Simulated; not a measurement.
# Strain and the gap of GaN (honeycomb monolayer)

GaN as a honeycomb monolayer, relaxed with r2SCAN in a plane-wave code. The sheet's in-plane cell has a = 3.181 Å, b = 3.181 Å (γ = 120.0°), and its outermost atoms lie 0.00 Å apart along the normal. Ga is surrounded by 3 N at 1.84 Å; N is surrounded by 3 Ga at 1.84 Å.

The axes x, y and z are those of this cell:
```
Ga N
1.0
     3.18064    0.00000    0.00000
    -1.59032    2.75452    0.00000
     0.00000    0.00000   24.60000
Ga N
1 1
Direct
  0.33333 0.66667 0.33333
  0.66667 0.33333 0.33333
```
The sheet repeats along a and b alone.

Unstrained: With PBE the valence top lies at K and the conduction bottom at Γ, 2.325 eV higher; the smallest vertical gap, at Γ, is 2.551 eV. The r2SCAN gap is indirect, 2.754 eV (K to Γ), below the direct gap of 2.928 eV at Γ. With HSE06 the valence top lies at K and the conduction bottom at Γ, 3.566 eV higher; the smallest vertical gap, at Γ, is 3.757 eV. Meshes: PBE 12×12×1, r2SCAN 12×12×1, HSE06 6×6×1. Strains are changes of length per length, and xy shears are angles. After each strain the atoms were relaxed again with r2SCAN within the symmetry that the strain leaves, so tilts or polar shifts that break it weren't tested; points keep the names that they have in the unstrained zone. No spin polarisation. The prototype was imposed, so other structures may be more stable.

Changes of the least gap in eV (an overlap counts as a negative gap):
```csv
strain,area change (%),space group,PBE,r2SCAN,HSE06,"energy rise, r2SCAN (meV/atom)"
uniaxial +3.0 % along y,+3.0,–,-0.276,-0.280,-0.260,17.3
"xy shear, engineering strain (angle) +5.0 %",-0.1,–,-0.041,-0.098,-0.073,13.7
in-plane biaxial -3.0 %,-5.9,–,+0.422,+0.378,+0.378,59.7
uniaxial +3.0 % along x,+3.0,–,-0.275,-0.280,-0.260,17.1
```

Uniaxial +3.0 % along y, other directions held. HSE06: the gap goes from 3.566 to 3.306 eV (-0.260 eV); the edges go from K → Γ to Γ–K (0.98) → Γ. Stress change with r2SCAN, compression positive: xx -1.75, yy -4.23 N/m.

Xy shear, engineering strain (angle) +5.0 %. HSE06: the gap goes from 3.566 to 3.493 eV (-0.073 eV); it turns from indirect (K → Γ) to direct (Γ). Stress change with r2SCAN, compression positive: xx -0.13, yy +0.06, xy -2.00 N/m.

In-plane biaxial -3.0 %. HSE06: the gap goes from 3.566 to 3.944 eV (+0.378 eV); it turns from indirect (K → Γ) to direct (Γ). Stress change with r2SCAN, compression positive: xx +7.77, yy +7.77 N/m.

Uniaxial +3.0 % along x, other directions held. HSE06: the gap goes from 3.566 to 3.306 eV (-0.260 eV); the edges go from K → Γ to (0.323, 0.339, 0) → Γ. Stress change with r2SCAN, compression positive: xx -4.18, yy -1.81 N/m.

Where an edge lies off the special points, it is a point of the mesh or the k point where a search put PBE's edge or least direct gap, reused for the other functionals, whose own edges may lie a little apart.

Coordinates of k points refer to the reciprocal vectors of the primitive cell of the runs.

The meshes of the hybrids are coarse, so their gaps aren't converged to the digits shown.

Wall-clock times with 2 atoms in the input: PBE single point (5 runs), 2.5 to 8.2 s each; r2SCAN single point (5 runs), 4.7 to 18 s each; HSE06 single point (5 runs), 39 s to 1.8 min each. They ran on 4 threads of Arm Neoverse V1. Launch command: `dft run input.yaml --threads 4 --pin off --max-ram 5529MiB --backend cpu --events-out ev --progress --plain --runs-dir out`. This isn't a like-for-like benchmark. The hosts were shared with other jobs. The program was a development build.
